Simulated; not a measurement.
The elements of this relaxed trial crystal are hidden behind letters.

```
lattice vectors (Å)
  -2.3642    2.3642    8.1147
   2.3642   -2.3642    8.1147
   2.3642    2.3642   -8.1147
fractional positions
X 0.0836 0.0836 0.0000
X 0.8336 0.3336 0.5000
X 0.9164 0.9164 0.0000
X 0.6664 0.1664 0.5000
Z 0.0000 0.0000 0.0000
Z 0.3750 0.1250 0.2500
Z 0.8750 0.1250 0.7500
Z 0.8750 0.1250 0.2500
Z 0.8750 0.6250 0.7500
Z 0.7500 0.2500 0.5000
```

Computed with DFT PBE, scalar-relativistic, plane waves, PAW. Settings of the last relaxation (10-atom cell): 420 eV, 8×8×8 k points, Gaussian smearing of 0.02 eV, no spin polarisation.

* Space group: I4_1/amd (No. 141)
* Conventional cell: a = 4.728 Å, c = 16.229 Å
* Volume per atom: 18.14 Å³
* Density: 1.27 g/cm³
* Energy over the elements: −2.254 eV/atom
* Gap on the 8×8×8 mesh of the 10-atom cell: 4.75 eV

Energies are uncorrected and count from the elements' standard states at the same level.

Q: X is a p-block element of period 2 and Z is a p-block element of period 2. Which elements are they?

A: X = B, Z = O, so the formula is B2O3. Density times volume gives a mean mass of 1.27 × 18.14/1.6605 = 13.9 u per atom, and this set has 13.9 u. Among the elements that the hints allow, noble gases aside, only these give it. B is surrounded by 3 O at 1.36 Å; around O on a site of symmetry -4m2 lie 2 B at 1.36 Å; O on a site of symmetry 2/m is surrounded by 2 B at 1.36 Å.

Kohn–Sham gaps at this level usually fall short of measured ones. A structure relaxed within its symmetry needn't be a true minimum. Another cell of B2O3 relaxed alike, in C2, lies 116 meV/atom lower, so this cell isn't the stable form at this level.

Wall-clock times with 10 atoms in the input, where recorded: PBE single point, 9.9 s; PBE cell relaxation (3 runs), 51 s to 3.4 min each. They ran on one thread of Arm Neoverse V1 or Intel Xeon at 2.7 GHz. Launch command: `dft run input.yaml --threads 1 --pin off --max-ram 2560MiB --backend cpu --events-out ev --progress --plain --runs-dir out`. Each time covers all that its run computed. The hosts were shared, so the times are rough. The program was a development build.
